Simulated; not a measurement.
The elements of this relaxed trial crystal are hidden behind letters.

```
lattice vectors (Å)
   3.5093    0.0000    0.0000
  -1.7547    3.0392    0.0000
   0.0000    0.0000    9.6093
fractional positions
X 0.6667 0.3333 0.3355
X 0.6667 0.3333 0.8740
X 0.3333 0.6667 0.6645
X 0.3333 0.6667 0.1260
Z 0.0000 0.0000 0.0000
Z 0.0000 0.0000 0.8194
Z 0.0000 0.0000 0.1806
Q 0.0000 0.0000 0.5000
```

These are results of DFT PBE, scalar-relativistic, plane waves, PAW, not measurements. Cutoff 420 eV, Γ-centred 12×12×4 mesh (8-atom cell), Gaussian smearing of 0.10 eV, no spin polarisation.

| Property | Result |
| --- | --- |
| Space group | P-3m1 (No. 164) |
| Conventional cell | a = 3.509 Å, c = 9.609 Å |
| Volume per atom | 12.81 Å³ |
| Density | 2.78 g/cm³ |
| Formation energy | +0.12 eV/atom |
| Gap on the 12×12×4 mesh of the 8-atom cell | 0 eV (a metal) |

Energies are uncorrected and count from the elements' standard states at the same level.

Question: X is a p-block element of period 3, Z is a p-block element of period 2 and Q is a p-block element of period 3. Which elements are they?

Answer: X = Al, Z = B, Q = P, so the formula is Al4B3P. Density times volume gives a mean mass of 2.78 × 12.81/1.6605 = 21.4 u per atom, and this set has 21.4 u. Al on its first site has 3 B at 2.51 Å, 3 P at 2.57 Å and 3 Al at 2.86 Å; around B on a site of symmetry -3m lie 2 B at 1.74 Å and 6 Al at 2.36 Å; around P lie 6 Al at 2.57 Å; 2 more sites not described. Other sets within the hints have nearly the same mass, so mass alone doesn't settle it; this one was computed.

A later test with randomly moved atoms led to a structure 68 meV/atom lower, so this end is a saddle point or a shallow minimum. Another cell of the same search, in P-3m1, lies 97 meV/atom lower, so this cell isn't the stable form at this level.

Cost: 3 of the runs behind this (PBE cell relaxation; inputs of 8 to 16 atoms) took 20 s to 2.1 min of wall time each, on one thread of Arm Neoverse V1. Launch command: `dft run input.yaml --threads 1 --pin off --max-ram 2560MiB --backend cpu --events-out ev --progress --plain --runs-dir out`. The hosts were shared, and the program was a development build.
